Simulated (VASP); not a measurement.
# Al3GaN4 (Pm) in VASP: a series of runs

One crystal, Al3GaN4, is run at these levels: PBEsol; tasks: relaxation of cell and atoms.

All numbers are computed with VASP 6.6.1; they aren't measurements. Logs are shortened: lines on timing, memory, paths and dates and some standing lists are left out, and cuts for length are marked.

**1. The structure**

It takes space group Pm (No. 6, monoclinic). The conventional cell has a = 5.014 Å, b = 3.134 Å, c = 5.428 Å, α = 90.00°, β = 90.00°, γ = 90.00°. Around Ga (site symmetry m) lie 4 N at 1.91 Å. Around Al (site symmetry m) lie 4 N at 1.91 Å. Al (site symmetry m) has 4 N at 1.91 Å as nearest neighbours. Around Al (site symmetry m) lie 4 N at 1.91 Å. N (site symmetry m) is surrounded by 1 Ga at 1.91 Å and 3 Al at 1.91 Å. N (site symmetry m) has 4 Al at 1.91 Å as nearest neighbours. N (site symmetry m) has 3 Al at 1.91 Å and 1 Ga at 1.91 Å as nearest neighbours. Around N (site symmetry m) lie 2 Al at 1.91 Å and 2 Ga at 1.91 Å.

The cell was built by a generator and needn't be a form met in nature.

**2. Relaxation of cell and atoms, PBEsol**

The input, INCAR:

```
PREC = Accurate ; ENCUT = 600
EDIFF = 1E-6 ; ISMEAR = 0
SIGMA = 0.03 ; LREAL = F
LASPH = T ; NELM = 80
ALGO = Normal ; ISIF = 3
LWAVE = F ; LCHARG = F
GGA = PS ; IBRION = 2
NSW = 90 ; EDIFFG = -0.01
KPAR = 4
```

The input, KPOINTS:

```
regular mesh
0
Gamma
  10 6 6
```

The input, POSCAR:

```
Al3GaN4
1.0
    1.5668906100      2.7139341500      0.0000000000
    0.0000000000      0.0000000000      5.0142512900
    4.7006718300     -2.7139341500      0.0000000000
Ga Al N
1 3 4
Direct
    0.5000000000      0.0000000000      0.8333333300
    0.0000000000      0.0000000000      0.3333333300
    0.5000000000      0.5000000000      0.1666666700
    0.0000000000      0.5000000000      0.6666666700
    0.5000000000      0.3800000000      0.8333333300
    0.0000000000      0.3800000000      0.3333333300
    0.5000000000      0.8800000000      0.1666666700
    0.0000000000      0.8800000000      0.6666666700
```

Potentials or basis: VASP PAW PBE potentials, release 64 (Ga_d, Al, N).

Started as:

```bash
$ cat potpaw_PBE.64/Ga_d/POTCAR potpaw_PBE.64/Al/POTCAR potpaw_PBE.64/N/POTCAR > POTCAR
$ mpirun -np 4 vasp_std > vasp.out
```

OUTCAR:

```text
PREC = Accurate
   ENCUT = 600
   EDIFF = 1E-6
   ISMEAR = 0
   LREAL = F
   LASPH = T
   NELM = 80
   ISIF = 3
   GGA = PS
   IBRION = 2
   NSW = 90
   EDIFFG = -0.01

 ion  position               nearest neighbor table
   1  0.500  0.000  0.833-   5 1.91   8 1.91   8 1.91   7 1.91   4 3.09   4 3.09   4 3.09   4 3.09
                             3 3.09   3 3.09   2 3.13   2 3.13   2 3.13   2 3.13
   2  0.000  0.000  0.333-   6 1.91   7 1.91   7 1.91   8 1.91   3 3.09   3 3.09   3 3.09   3 3.09
                             4 3.09   4 3.09   1 3.13   1 3.13   1 3.13   1 3.13
   3  0.500  0.500  0.167-   7 1.91   6 1.91   6 1.91   5 1.91   2 3.09   2 3.09   2 3.09   2 3.09
                             1 3.09   1 3.09   4 3.13   4 3.13   4 3.13   4 3.13
   4  0.000  0.500  0.667-   8 1.91   5 1.91   5 1.91   6 1.91   1 3.09   1 3.09   1 3.09   1 3.09
                             2 3.09   2 3.09   3 3.13   3 3.13   3 3.13   3 3.13
   5  0.500  0.380  0.833-   1 1.91   4 1.91   4 1.91   3 1.91
   6  0.000  0.380  0.333-   2 1.91   3 1.91   3 1.91   4 1.91
   7  0.500  0.880  0.167-   3 1.91   2 1.91   2 1.91   1 1.91
   8  0.000  0.880  0.667-   4 1.91   1 1.91   1 1.91   2 1.91

  LATTYP: Found a simple orthorhombic cell.
 ALAT       =     3.1337812231
 B/A-ratio  =     1.6000642460
 C/A-ratio  =     1.7320508064

  Lattice vectors:

 A1 = (   1.5668906100,   2.7139341500,   0.0000000000)
 A2 = (   0.0000000000,   0.0000000000,   5.0142512900)
 A3 = (   4.7006718300,  -2.7139341500,   0.0000000000)

Analysis of symmetry for initial positions (statically):
=====================================================================
 Subroutine PRICEL returns:
 Original cell was already a primitive cell.

 Routine SETGRP: Setting up the symmetry group for a
 simple orthorhombic supercell.

 Subroutine GETGRP returns: Found  2 space group operations
 (whereof  2 operations were pure point group operations)
 out of a pool of  8 trial point group operations.

The static configuration has the point symmetry C_1h.

Analysis of symmetry for dynamics (positions and initial velocities):
=====================================================================
 Subroutine PRICEL returns:
 Original cell was already a primitive cell.

 Routine SETGRP: Setting up the symmetry group for a
 simple orthorhombic supercell.

 Subroutine GETGRP returns: Found  2 space group operations
 (whereof  2 operations were pure point group operations)
 out of a pool of  8 trial point group operations.

The dynamic configuration has the point symmetry C_1h.

 Subroutine INISYM returns: Found  2 space group operations
 (whereof  2 operations are pure point group operations),
 and found     1 'primitive' translations

----------------------------------------------------------------------------------------

                                     Primitive cell

  volume of cell :      85.2912

  direct lattice vectors                    reciprocal lattice vectors
     1.566890610  2.713934150  0.000000000     0.159551661  0.276351584  0.000000000
     0.000000000  0.000000000  5.014251290     0.000000000  0.000000000  0.199431569
     4.700671830 -2.713934150  0.000000000     0.159551661 -0.092117195  0.000000000

  length of vectors
     3.133781223  5.014251290  5.427868295     0.319103322  0.199431569  0.184234389

  position of ions in fractional coordinates (direct lattice)
     0.500000000  0.000000000  0.833333330
     1.000000000  0.000000000  0.333333330
     0.500000000  0.500000000  0.166666670
     1.000000000  0.500000000  0.666666670
     0.500000000  0.380000000  0.833333330
     1.000000000  0.380000000  0.333333330
     0.500000000  0.880000000  0.166666670
     1.000000000  0.880000000  0.666666670

  ion indices of the primitive-cell ions
   primitive index   ion index
                 1           1
                 2           2
                 3           3
                 4           4
                 5           5
                 6           6
                 7           7
                 8           8

----------------------------------------------------------------------------------------

 KPOINTS: regular mesh

Automatic generation of k-mesh.
 Grid dimensions read from file:
 generate k-points for:   10    6    6

 Generating k-lattice:

  Cartesian coordinates                     Fractional coordinates (reciprocal lattice)
     0.015955166  0.027635158  0.000000000     0.100000000  0.000000000 -0.000000000
     0.000000000  0.000000000  0.033238595     0.000000000  0.166666667  0.000000000
     0.026591944 -0.015352866  0.000000000     0.000000000  0.000000000  0.166666667

  Length of vectors
     0.031910332  0.033238595  0.030705732

  Shift w.r.t. Gamma in fractional coordinates (k-lattice)
     0.000000000  0.000000000  0.000000000

 Subroutine IBZKPT returns following result:
 ===========================================

 Found    120 irreducible k-points:

 Following reciprocal coordinates:
            Coordinates               Weight
  0.000000  0.000000  0.000000      1.000000
  0.100000  0.000000 -0.000000      2.000000
  0.200000  0.000000 -0.000000      2.000000
  0.300000  0.000000  0.000000      2.000000
  0.400000  0.000000 -0.000000      2.000000
  0.500000  0.000000 -0.000000      1.000000
[... 16 lines left out ...]
  0.400000  0.500000 -0.000000      2.000000
  0.500000  0.500000 -0.000000      1.000000
 [... further k-points ...]
   k-points           NKPTS =    120   k-points in BZ     NKDIM =    120   number of bands    NBANDS=     26
   number of dos      NEDOS =    301   number of ions     NIONS =      8
   total plane-waves  NPLWV =  53760
   dimension x,y,z NGX =    28 NGY =   40 NGZ =   48
   dimension x,y,z NGXF=    56 NGYF=   80 NGZF=   96
   ions per type =               1   3   4
   NGX,Y,Z   is equivalent  to a cutoff of  14.85, 13.26, 14.70 a.u.
   NGXF,Y,Z  is equivalent  to a cutoff of  29.71, 26.52, 29.40 a.u.
 SYSTEM =  unknown system
   PREC   = accura    normal or accurate (medium, high low for compatibility)
   ISTART =      0    job   : 0-new  1-cont  2-samecut
   ICHARG =      2    charge: 1-file 2-atom 10-const
   ISPIN  =      1    spin polarized calculation?
   LNONCOLLINEAR =      F non collinear calculations
   LSORBIT =      F    spin-orbit coupling
   LASPH  =      T    aspherical Exc in radial PAW
   ENCUT  =  600.0 eV  44.10 Ry    6.64 a.u.   6.26 10.01 10.84*2*pi/ulx,y,z
   NELM   =     80;   NELMIN=  2; NELMDL= -5     # of ELM steps
   EDIFF  = 0.1E-05   stopping-criterion for ELM
   LREAL  =      F    real-space projection
   EDIFFG = -.1E-01   stopping-criterion for IOM
   NSW    =     90    number of steps for IOM
   IBRION =      2    ionic relax: 0-MD 1-quasi-New 2-CG
   NFREE  =      1    steps in history (QN), initial steepest desc. (CG)
   ISIF   =      3    stress and relaxation
   ISYM   =      2    0-nonsym 1-usesym 2-fastsym
   POTIM  = 0.5000    time-step for ionic-motion
   TEBEG  =    0.0;   TEEND  =   0.0 temperature during run
   PSTRESS=    0.0 pullay stress
   NELECT =      42.0000    total number of electrons
   NUPDOWN=      -1.0000    fix difference up-down
   EMIN   =  10.00;   EMAX   =-10.00  energy-range for DOS
   EFERMI =   0.00;   METHOD = LEGACY
   ISMEAR =     0;   SIGMA  =   0.03  broadening in eV -4-tet -1-fermi 0-gaus
   EFERMI_NEDOS =   21; number of points for ismear=-14 and -15
   IALGO  =     38    algorithm
   IMIX   =      4    mixing-type and parameters
     AMIX     =   0.40;   BMIX     =  1.00
     AMIX_MAG =   1.60;   BMIX_MAG =  1.00
  volume/ion in A,a.u.               =      10.66        71.95
  Fermi-wavevector in a.u.,A,eV,Ry     =   1.292776  2.442992 22.739001  1.671269
  Thomas-Fermi vector in A             =   2.424463
   LORBIT       =      0    0 simple, 1 ext, 2 COOP (PROOUT), +10 PAW based schemes
   GGA     = PS    functional components
   LHFCALC =     F    Hartree Fock is set to
   AEXX    =    0.0000 exact exchange contribution
   IVDW    =     0    specifies the selected vdW correction
   LEPSILON=     F    determine dielectric tensor
   LRPA    =     F    only Hartree local field effects (RPA)
 conjugate gradient relaxation of ions
 non-spin polarized calculation
 Gauss-broadening in eV      SIGMA  =   0.03
  energy-cutoff  :      600.00
  volume of cell :       85.29
 maximum number of plane-waves:      2896
 NGX is ok and might be reduce to    28
   NGX = 13   NGY = 21   NGZ = 21

--------------------------------------- Ionic step        1  -------------------------------------------

 number of electron      41.9999997 magnetization

 Free energy of the ion-electron system (eV)
  ---------------------------------------------------
  ext. energy  EPLUGINS =         0.00000000
  ---------------------------------------------------
  free energy    TOTEN  =       -60.00524391 eV

  energy without entropy =      -60.00524391  energy(sigma->0) =      -60.00524391

------------------------ aborting loop because EDIFF is reached ----------------------------------------

  FORCE on cell =-STRESS in cart. coord.  units (eV):
  Direction    XX          YY          ZZ          XY          YZ          ZX
  --------------------------------------------------------------------------------------
  -------------------------------------------------------------------------------------
  Total       -0.1964790     -0.1689140      1.2841429      0.0238719      0.0053605     -0.0092845
  in kB       -3.6908174     -3.1730161     24.1223640      0.4484291      0.1006951     -0.1744080
  external PRESSURE =       5.7528435 kB  Pullay stress =       0.0000000 kB
[... 107 lines left out ...]
  FREE ENERGIE OF THE ION-ELECTRON SYSTEM (eV)
  ---------------------------------------------------
  free  energy   TOTEN  =       -60.0687631077 eV

  energy  without entropy=      -60.0687631077  energy(sigma->0) =      -60.06876311

[... ionic steps 4 to 7 ...]

--------------------------------------- Ionic step        8  -------------------------------------------

 number of electron      42.0000006 magnetization

------------------------ aborting loop because EDIFF is reached ----------------------------------------

  FORCE on cell =-STRESS in cart. coord.  units (eV):
  Direction    XX          YY          ZZ          XY          YZ          ZX
  --------------------------------------------------------------------------------------
  -------------------------------------------------------------------------------------
  Total       -0.0018195      0.0019264      0.0387277      0.0032440      0.0020703     -0.0035858
  in kB       -0.0341161      0.0361198      0.7261479      0.0608261      0.0388183     -0.0672347
  external PRESSURE =       0.2427172 kB  Pullay stress =       0.0000000 kB
[... 69 lines left out ...]
  energy  without entropy=      -60.0733479291  energy(sigma->0) =      -60.07334793

--------------------------------------- Ionic step       10  -------------------------------------------

 number of electron      42.0000006 magnetization

 Free energy of the ion-electron system (eV)
  ---------------------------------------------------
  ext. energy  EPLUGINS =         0.00000000
  ---------------------------------------------------
  free energy    TOTEN  =       -60.07336904 eV

  energy without entropy =      -60.07336904  energy(sigma->0) =      -60.07336904

 E-fermi :   5.9237     XC(G=0): -11.3251

 val. band max:        5.7882934121   @ k =   0.0000   0.0000   0.0000
 cond. band min:       9.2914845187   @ k =   0.0000   0.0000   0.0000
 fundamental gap:      3.5031911066
 Fermi energy:         5.9237181619

 k-point     1 :       0.0000    0.0000    0.0000
  band No.  band energies     occupation
      1      -9.5568      2.00000
      2      -8.1697      2.00000
      3      -8.1235      2.00000
      4      -7.2009      2.00000
      5      -7.0134      2.00000
      6      -6.9231      2.00000
[... 685 lines left out ...]
     25      12.2894      0.00000
     26      14.0542      0.00000

 [... further k-points ...]

------------------------ aborting loop because EDIFF is reached ----------------------------------------

  FORCE on cell =-STRESS in cart. coord.  units (eV):
  Direction    XX          YY          ZZ          XY          YZ          ZX
  --------------------------------------------------------------------------------------
  -------------------------------------------------------------------------------------
  Total        0.0084427      0.0080070     -0.0083946     -0.0003773     -0.0008455      0.0014645
  in kB        0.1583002      0.1501310     -0.1573978     -0.0070747     -0.0158526      0.0274585
  external PRESSURE =       0.0503445 kB  Pullay stress =       0.0000000 kB
[... 23 lines left out ...]
  FREE ENERGIE OF THE ION-ELECTRON SYSTEM (eV)
  ---------------------------------------------------
  free  energy   TOTEN  =       -60.0733690365 eV

  energy  without entropy=      -60.0733690365  energy(sigma->0) =      -60.07336904

 reached required accuracy - stopping structural energy minimisation
```

Run time: 3.6 min. Hardware: 4 MPI ranks of Intel Xeon 6975P-C (Granite Rapids), shared host; peak memory 0.45 GiB.

Results:

* Free energy: -60.0734 eV
* Relaxed volume: 10.68 Å³/atom
* Relaxed cell: a = 3.129 Å, b = 5.042 Å, c = 5.416 Å, α = 90.04°, β = 90.00°, γ = 90.00°
* Space group after relaxing (to 0.05 Å): Pm (No. 6)
* Energy gained by relaxing: 8.5 meV/atom
* Ionic steps: 10
* Pressure after relaxing: 0.0 GPa
* Largest force after relaxing: 0.005 eV/Å
* Band gap on the k mesh: 3.50 eV, direct

Forces on the atoms (eV/Å):
```
Ga  -0.001  0.001  0.003
Al   0.002 -0.001  0.001
Al   0.001 -0.001 -0.005
Al  -0.001  0.001  0.004
N   -0.003  0.002  0.000
N    0.002 -0.001 -0.002
N   -0.001  0.001 -0.002
N    0.001 -0.001  0.001
```

The path:
| step | energy change (eV) | largest force (eV/Å) | pressure (GPa) | volume (Å³) |
| --- | --- | --- | --- | --- |
| 1 | 0.0000 | 1.0553 | 0.58 | 85.29 |
| 2 | -0.0600 | 0.2879 | -0.69 | 85.76 |
| 3 | -0.0635 | 0.2189 | -0.48 | 85.67 |
| 4 | -0.0673 | 0.0988 | 0.34 | 85.32 |
| 5 | -0.0676 | 0.0697 | 0.14 | 85.39 |
| 6 | -0.0680 | 0.0262 | -0.04 | 85.46 |
| 7 | -0.0680 | 0.0274 | -0.03 | 85.46 |
| 8 | -0.0681 | 0.0102 | 0.02 | 85.45 |
| 9 | -0.0681 | 0.0129 | 0.01 | 85.45 |
| 10 | -0.0681 | 0.0054 | 0.01 | 85.45 |

Final structure:
```
CELL_PARAMETERS angstrom
1.56454 2.70987 0.00000
-0.00141 0.00081 5.04227
4.69028 -2.70793 -0.00175
ATOMIC_POSITIONS crystal
Ga 0.50000 0.00097 0.83376
Al 0.00000 0.00022 0.33263
Al 0.50000 0.49947 0.16832
Al 0.00000 0.49944 0.66522
N 0.50000 0.38914 0.83373
N 0.00000 0.37806 0.33282
N 0.50000 0.87735 0.17364
N 0.00000 0.87535 0.65987
```

Levels at points of the mesh, in eV from the valence-band top:
| k point | band 18 | band 19 | band 20 | band 21 | band 22 | band 23 | band 24 | band 25 |
| --- | --- | --- | --- | --- | --- | --- | --- | --- |
| (0.00, 0.00, 0.00) | -0.74 | -0.09 | -0.01 | 0.00 | 3.50 | 5.43 | 5.87 | 5.98 |
| (0.50, 0.00, 0.00) | -1.90 | -1.83 | -1.56 | -1.49 | 5.61 | 5.63 | 7.58 | 7.71 |
| (0.00, 0.50, 0.00) | -0.66 | -0.66 | -0.32 | -0.27 | 4.81 | 5.19 | 5.66 | 6.06 |
| (0.50, 0.50, 0.00) | -1.19 | -1.18 | -1.15 | -0.90 | 6.11 | 6.44 | 6.47 | 6.50 |
| (0.00, 0.00, 0.50) | -0.57 | -0.55 | -0.40 | -0.21 | 5.50 | 5.77 | 6.94 | 7.35 |
| (0.50, 0.00, 0.50) | -1.96 | -1.86 | -0.78 | -0.64 | 5.16 | 5.57 | 5.76 | 5.87 |
| (0.00, 0.50, 0.50) | -1.21 | -1.16 | -1.13 | -0.75 | 5.86 | 6.12 | 6.28 | 6.41 |
| (0.50, 0.50, 0.50) | -1.52 | -1.43 | -1.41 | -1.19 | 4.66 | 5.07 | 5.13 | 5.15 |

Caveat: the PAW data sets were made with another functional, which shifts forces and pressure a little. A k mesh can miss the band edges.

(Part 1 of 2 ends here.)
